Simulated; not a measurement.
# What a trial cell of Be2Mo relaxes into

The calculation used DFT PBE, scalar-relativistic, plane waves, PAW.

The start is a random cell of Be2Mo with space group Pba2 (No. 32), drawn with lower limits on the distances.

The final relaxation ran on this input, with the default PAW datasets:

```yaml
crystal:
  lattice:
    - [3.4007280697, 0.0, 0.0]
    - [-1.7003640349, 2.9451168998, 0.0]
    - [0.0, 0.0, 3.1057072863]
  atoms:
    - { symbol: Be, position: [0.6666666667, 0.3333333333, 0.5] }
    - { symbol: Be, position: [0.3333333333, 0.6666666667, 0.5] }
    - { symbol: Mo, position: [0.0, 0.0, 0.0] }
basis:
  ecutwfc: 420
kpoints:
  mp_grid: { grid: [18, 18, 14] }
hamiltonian:
  xc: pbe
scf:
  occupations: { method: gaussian, width: 0.1 }
output:
  forces: true
  stress: true
  eigenvalues: true
  write_density: true
  write_potential: true
  elf: true
  volumetric_format: npy
relax:
  adjacent_minimum: "off"
  f_tol: 0.01
  max_steps: 80
  cell: { stress_tol: 0.05 }
```

Launched as:

```bash
dft run input.yaml --threads 1 --pin off --max-ram 2560MiB --backend cpu --events-out ev --progress --plain --runs-dir out
```

Time: 34 s on 1 thread of Arm Neoverse V1 (shared host), peak memory 0.41 GiB.

End of the output:

```
SCF converged after 8 iterations
Free energy (F): -5142.033325 eV
Harris-Foulkes:  -5142.033325 eV  (|F-HF|=9.09e-13)
Internal energy: -5142.029502 eV  (E = F + TS)
E sigma→0 (E₀):  -5142.031413 eV
Entropy (-TS):   -0.003823 eV (-1.274 meV/atom)
Fermi energy:    13.598398 eV
--- Per-component energies (eV) ---
  E_band       = -112.729291
  E_kinetic    = 482.412920
  E_local      = -1091.701115  (includes V_loc(G=0)·N_el)
  E_nonlocal   = 152.220226
  E_hartree    = 380.866814
  E_xc         = -223.333106
  E_vxc        = -270.919106  (∫ρ·V_xc dr)
  E_paw        = -3320.387609  (= ΣΔE_a)
  E_vpaw       = -146.475868  (= ΣTr[D̂ρ^β])
  E_aug_tail   = 0.000016  (compensation charges beyond the density's cutoff)
  E_ewald      = -1522.107648
  E_smearing   = -0.003823  (= −TS)
  E_closure    = 0.000000  (closes the sum)
  Σ components = -5142.033325   (vs F -5142.033325, Δ=0.00e0)
--- Forces (eV/Å), atoms counted from 1 ---
  atom   1  Be     0.00000000     0.00000000     0.00000000
  atom   2  Be     0.00000000     0.00000000     0.00000000
  atom   3  Mo     0.00000000     0.00000000     0.00000000
  max |Σ_I F_I| component: 9.25e-18 eV/Å
--- Stress (GPa, compression-positive) ---
        0.002714       0.000000       0.000000
        0.000000       0.002714       0.000000
        0.000000       0.000000       0.000419
  P = ⅓ Tr σ = 0.0019 GPa (0.019 kbar)
--- Relaxed structure (3 steps of the walk, 3 accepted, 1 SCFs on fresh bases) ---
  F+E_penalty+E_count = -5142.03332502 eV   max|allowed force component| = 9.252e-17 eV/Å   (the final SCF, on the basis selected at the relaxed cell)
  cell:  # Å, volume = 31.0995 Å³
    - [3.400837, 0.000000, 0.0]
    - [-1.700419, 2.945211, 0.0]
    - [0.0, 0.0, 3.104925]
  atoms:
    - { symbol: Be, position: [0.666667, 0.333333, 0.500000] }
    - { symbol: Be, position: [0.333333, 0.666667, 0.500000] }
    - { symbol: Mo, position: [0.000000, 0.000000, 0.0] }
```

Total energies depend on the potentials used, so only differences within one code and one set of settings carry meaning.

The result has space group P6/mmm (No. 191). Around Be lie 3 Be at 1.96 Å; Mo is coordinated by 12 Be at 2.50 Å.

Against the elements it lies at -0.16 eV/atom. The zero of energy is the elements' standard structures at the same level; no fitted shifts are applied.

For metals, differences of a few meV/atom aren't resolved.

Symmetry constrained the relaxation, so the result can be a saddle point.